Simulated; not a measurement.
Si started on an Al site next to an Al vacancy in wurtzite AlN, 95 atoms, charge −1

All numbers come from an electronic-structure code (PAW, plane waves, no spin–orbit coupling) at the single k point (¼, ¼, ¼) without its symmetry partners. The atoms were relaxed with PBEsol in a fixed cell; other functionals are single points on those atoms unless said otherwise. The valence top and gap of the host come from its small cell on a dense mesh, with the band extrema sought between the mesh points, lined up by the mean potential, PBEsol gap 4.09 eV, r²SCAN gap 4.82 eV. The charge correction uses an assumed dielectric constant of 8.5.

Cell: a = 9.341 Å, b = 10.787 Å, c = 9.967 Å, α = 90.00°, β = 90.00°, γ = 90.00°.

Nearest atoms after relaxation, from the placed atom (for vacancies from the middle of the vacant sites): N at 1.70 Å, N at 1.80 Å, N at 1.80 Å, N at 1.81 Å, Al at 2.97 Å, Al at 3.05 Å, Al at 3.06 Å, Al at 3.07 Å.

Chemical potentials μ are those of reference phases of the elements at zero temperature by the same functional (the usual solids, diamond for C, grey Sn, and the molecules H2, N2, O2, F2, Cl2, Br2 and S8).

```tsv
functional	E(defect) − E(host) − Σ nμ + q·E_VBM (eV)	monopole (eV)	alignment (eV)	formation energy at E_F = VBM (eV)	moment (μB)	wall time, shared host
PBEsol	9.02	0.24	0.14	9.40	1.0	5.9 s on NVIDIA GB200 (relaxation)
r²SCAN	9.82	0.24	0.15	10.21	1.0	5.5 s on NVIDIA GB200
```

r²SCAN one-electron levels near the gap (the ten most localised at most), from the host's valence top, not corrected for the charge's images:

| level (eV) | spin | filling | atoms sharing it | element of the atom with most weight |
| --- | --- | --- | --- | --- |
| -0.28 | up | 1.00 | 19.0 | N |
| -0.28 | down | 1.00 | 26.9 | N |
| -0.21 | down | 1.00 | 20.9 | N |
| 0.08 | down | 1.00 | 7.4 | N |
| 0.26 | up | 1.00 | 6.4 | N |
| 0.55 | up | 1.00 | 5.3 | N |
| 0.68 | up | 1.00 | 3.1 | N |
| 0.85 | down | 1.00 | 7.5 | N |
| 1.21 | down | 1.00 | 4.9 | N |
| 1.40 | down | 0.00 | 5.3 | N |

PBEsol tends to spread a hole over several anions where a hybrid would trap it on one, and single points on PBEsol atoms lack that distortion.

All elements are taken at their own reference at once; growth conditions shift these energies, within the limits that competing phases set.

One k point and a cell of this size can leave errors of several tenths of an eV in such numbers.

The moment of 1.0 μB and the single empty spin-down level at 1.40 eV fit simple electron counting. An Al vacancy can accept three electrons and Si on an Al site supplies one, so the pair is a double acceptor that still holds one hole in the −1 state. The hole level lies in the lower part of the r²SCAN gap and has its largest weight on N, as expected for nitrogen dangling-bond 2p states left without their Al neighbour. Silicon donates its electron to these states rather than keeping a donor level of its own. The one short Si–N distance, 1.70 Å, probably belongs to a nitrogen bordering the vacancy, which can bind Si more strongly after losing an Al partner.

The high formation energies at the valence top partly reflect the removal of two Al atoms into metallic Al, and both a lower Al chemical potential and a higher Fermi level would reduce them. Whether Si and the vacancy attract each other cannot be judged without the energies of the separate defects.
